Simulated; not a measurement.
Input

```yaml
crystal:
  lattice:
    - [2.3342634294, 0.0, 0.0]
    - [0.0, 2.3342634294, 0.0]
    - [0.0, 0.0, 2.3342634294]
  atoms:
    - { symbol: Fe, position: [0.0, 0.0, 0.0] }
hamiltonian:
  xc: revpbe
  pseudopotentials:
    kind: paw
    paw:
      Fe: "pseudopotentials/Fe.paw"
basis:
  ecutwfc: 420
  fft_grid_basis: typed
kpoints:
  mp_grid: { grid: [13, 13, 13], shift: [0, 0, 0] }
magnetization:
  spin_polarized: false
scf:
  occupations: { method: fermi_dirac, width: 0.1 }
relax:
  max_steps: 60
  f_tol: 0.01
  cell: {}
```

Terminal output

```
Engine: dft, aarch64-unknown-linux-gnu
Pseudopotentials: kind: paw
Pseudopotential: Fe, paw, valence charge 16, recommended cutoff 420 eV (normal) 
Functional definition: revPBE
  parameter kappa = 1.245
  parameter beta = 0.06672455060314922
  exchange = pbe_x(kappa = kappa, mu = beta*pi^2/3)
  correlation = pbe_c(beta = beta)
Crystal: 1 atoms, lattice volume = 12.719 Å³
Basis set: ecut = 420 eV, 251 PW (Γ), exchange–correlation on 32×32×32 points (8 copies of the dense FFT grid, shifted against one another)
Bands: 12, of which v1, the nominal top of the filled ones, is band 8 counted from 1 (7 counted from 0)
Symmetry: 48 space group operations
Space group: Pm-3m (ITA 221), of the structure as read, at distance tolerance 2.3e-5 Å
k-points: 84 of 2197
Non-local potential: Fe, projectors of the file, l = 0: 3, l = 1: 2, l = 2: 3, l = 3: 1
PAW form: soft (Blöchl's): semilocal exchange-correlation on the pseudo side does not see the compensation charge
PAW frozen core: Fe, regenerated for the run's functional, and the local potential with it (the file was generated under x = pbe(κ = 0.804, μ = 0.2195149727645171), c = pbe(β = 0.06672455060314922))
PAW one-centre angular grid: Fe, 590 points (default); XC on 64 Gauss nodes
Initial density: superposition of atomic densities (neutral atoms: chi_scale 0, normalization atom), corrected by the library's trained network
Initial wavefunctions: pseudopotential atomic-orbital guess
Functional: x = revpbe(κ = 1.245, μ = 0.2195149727645171), c = pbe(β = 0.06672455060314922)
SCF iter   1: F=—  HF=-4482.744171 eV  |F-HF|=—  |Δ(HF+E_count)|=         —  Δρ=2.26e-3  dr2=4.67e-4  ethr=1.77e-3  ⟨swp⟩=4.5  Hψ=5003  notcnv=0
SCF iter   2: F=—  HF=-4482.744337 eV  |F-HF|=—  |Δ(HF+E_count)|=   1.67e-4  Δρ=1.55e-3  dr2=2.33e-4  ethr=2.92e-6  ⟨swp⟩=2.2  Hψ=2111  notcnv=0
SCF iter   3: F=—  HF=-4482.744427 eV  |F-HF|=—  |Δ(HF+E_count)|=   8.93e-5  Δρ=1.20e-4  dr2=1.74e-6  ethr=1.46e-6  ⟨swp⟩=2.2  Hψ=1319  notcnv=0
SCF iter   4: F=—  HF=-4482.744423 eV  |F-HF|=—  |Δ(HF+E_count)|=   3.60e-6  Δρ=4.45e-5  dr2=1.28e-7  ethr=1.09e-8  ⟨swp⟩=2.4  Hψ=1738  notcnv=0
iter 5 did not close the SCF: its close was put off for the readings that it lacked (scf_convergence_deferred on its scf_iter line)
SCF iter   5: F=-4482.744423 eV  HF=-4482.744423 eV  |F-HF|=1.01e-9  |Δ(HF+E_count)|=   5.82e-8  Δρ=1.37e-5  dr2=1.27e-8  ethr=7.99e-10  ⟨swp⟩=2.1  Hψ=1720  notcnv=0
SCF iter   6: F=-4482.744423 eV  HF=-4482.744423 eV  |F-HF|=9.40e-10  |Δ(HF+E_count)|=   1.37e-9  Δρ=4.49e-6  dr2=1.15e-9  ethr=7.94e-11  ⟨swp⟩=2.3  Hψ=3125  notcnv=0
SCF 1 converged in 6 iterations: F = -4482.744423 eV  dr2 = 1.15e-9
...
relax step   4: F+E_penalty+E_count = -4482.77537440 eV  Δ(F+E_penalty+E_count) = -7.773e-5 eV  max|allowed force component| = 0.000e0 eV/Å  Δτ_max = 0.0000 Å  P = -0.039 GPa  Ω = 11.895 Å³  energy of the carried Pulay correction = +4.156e-4 eV  (6 SCF iters, dr2 threshold 1.00e-7 eV, accepted)
Initial wavefunctions: pseudopotential atomic-orbital guess (no wavefunctions were taken with the density)
iter 1 solved again at ethr=2.68e-9 eV; its pass at ethr=3.10e-3 eV (dr2=4.29e-7 eV) is discarded
SCF iter   1: F=—  HF=-4482.774804 eV  |F-HF|=—  |Δ(HF+E_count)|=         —  Δρ=1.56e-4  dr2=6.83e-7  ethr=2.68e-9  ⟨swp⟩=3.3  Hψ=8377  notcnv=0
SCF iter   2: F=—  HF=-4482.774837 eV  |F-HF|=—  |Δ(HF+E_count)|=   3.31e-5  Δρ=9.47e-5  dr2=3.41e-7  ethr=2.68e-9  ⟨swp⟩=2.0  Hψ=1693  notcnv=0
SCF iter   3: F=—  HF=-4482.774837 eV  |F-HF|=—  |Δ(HF+E_count)|=   1.81e-7  Δρ=1.96e-5  dr2=2.87e-8  ethr=2.13e-9  ⟨swp⟩=2.4  Hψ=1609  notcnv=0
SCF iter   4: F=—  HF=-4482.774837 eV  |F-HF|=—  |Δ(HF+E_count)|=   5.53e-9  Δρ=4.27e-6  dr2=7.65e-10  ethr=1.79e-10  ⟨swp⟩=2.3  Hψ=1364  notcnv=0
iter 5 did not close the SCF: its close was put off for the readings that it lacked (scf_convergence_deferred on its scf_iter line)
SCF iter   5: F=-4482.774837 eV  HF=-4482.774837 eV  |F-HF|=1.82e-12  |Δ(HF+E_count)|=  5.34e-10  Δρ=1.70e-7  dr2=2.46e-12  ethr=4.78e-12  ⟨swp⟩=2.4  Hψ=1400  notcnv=0
SCF iter   6: F=-4482.774837 eV  HF=-4482.774837 eV  |F-HF|=9.09e-13  |Δ(HF+E_count)|=    0.00e0  Δρ=3.11e-8  dr2=6.58e-14  ethr=1.00e-12  ⟨swp⟩=3.8  Hψ=4056  notcnv=0
SCF 5 converged in 6 iterations: F = -4482.774837 eV  dr2 = 6.58e-14
relax step   5: F+E_penalty+E_count = -4482.77483741 eV  Δ(F+E_penalty+E_count) = +5.370e-4 eV  max|allowed force component| = 0.000e0 eV/Å  Δτ_max = 0.0000 Å  P = +0.017 GPa  Ω = 11.895 Å³  stress off target by 1.74e-2 GPa  SCF on the basis re-selected at this cell (its energy is not comparable with the rows above)  (6 SCF iters)
basis re-selected at this cell: Δ(F+E_penalty+E_count) = +5.370e-4 eV, ΔP = +0.056 GPa vs the last step (what re-selecting the basis moved, of the pressure what is left beyond the Pulay correction that the steps carried, after the strain that the cell walked since its last selection, with what the two solves' SCF thresholds leave and, on support functions, any second-order correction that the steps lacked; it is no measure of the basis error at this ecutwfc). This SCF's stress stands 1.74e-2 GPa from its target on what of the cell is left free (relax.cell.stress_tol is 5.00e-2 GPa) and its largest allowed force component is 0.00e0 eV/Å (relax.f_tol is 1.00e-2 eV/Å): within both
SCF converged after 6 iterations
Free energy (F): -4482.774837 eV
Harris-Foulkes:  -4482.774837 eV  (|F-HF|=9.09e-13)
Internal energy: -4482.695229 eV  (E = F + TS)
E sigma→0 (E₀):  -4482.735033 eV
Entropy (-TS):   -0.079608 eV (-79.608 meV/atom)
Fermi energy:    17.821486 eV
--- Per-component energies (eV) ---
  E_band       = -226.352835
  E_kinetic    = 354.466610
  E_local      = -2204.392130  (includes V_loc(G=0)·N_el)
  E_nonlocal   = 217.159500
  E_hartree    = 929.064639
  E_xc         = -118.054231
  E_vxc        = -151.895706  (∫ρ·V_xc dr)
  E_paw        = -1369.957674  (= ΣΔE_a)
  E_vpaw       = -299.821156  (= ΣTr[D̂ρ^β])
  E_aug_tail   = 0.000782  (compensation charges beyond the density's cutoff)
  E_ewald      = -2290.948411
  E_core_change = -0.034316  (= ΣΔE_core)
  E_smearing   = -0.079608  (= −TS)
  E_closure    = -0.000000  (closes the sum)
  Σ components = -4482.774837   (vs F -4482.774837, Δ=0.00e0)
--- Forces (eV/Å), atoms counted from 1 ---
  atom   1  Fe    -0.00000000    -0.00000000     0.00000000
  max |Σ_I F_I| component: 2.47e-32 eV/Å
--- Stress (GPa, compression-positive) ---
        0.017413       0.000000      -0.000000
        0.000000       0.017413      -0.000000
        0.000000      -0.000000       0.017413
  P = ⅓ Tr σ = 0.0174 GPa (0.174 kbar)
--- Relaxed structure (4 steps of the walk, 4 accepted, 1 SCFs on fresh bases) ---
  F+E_penalty+E_count = -4482.77483741 eV   max|allowed force component| = 0.000e0 eV/Å   (the final SCF, on the basis selected at the relaxed cell)
  cell:  # Å, volume = 11.8947 Å³
    - [2.282713105280741, 5.140828627596137e-34, 1.925929944387236e-34]
    - [2.572922035079823e-34, 2.282713105280741, 0.0]
    - [1.925929944387236e-34, 0.0, 2.282713105280741]
  atoms:
    - { symbol: Fe, position: [0.0, 0.0, 0.0] }
```

The revPBE relaxation behind this took 2.2 s of wall time on 2 threads of Arm Neoverse V2. The host was shared with other jobs. The program was a development build.
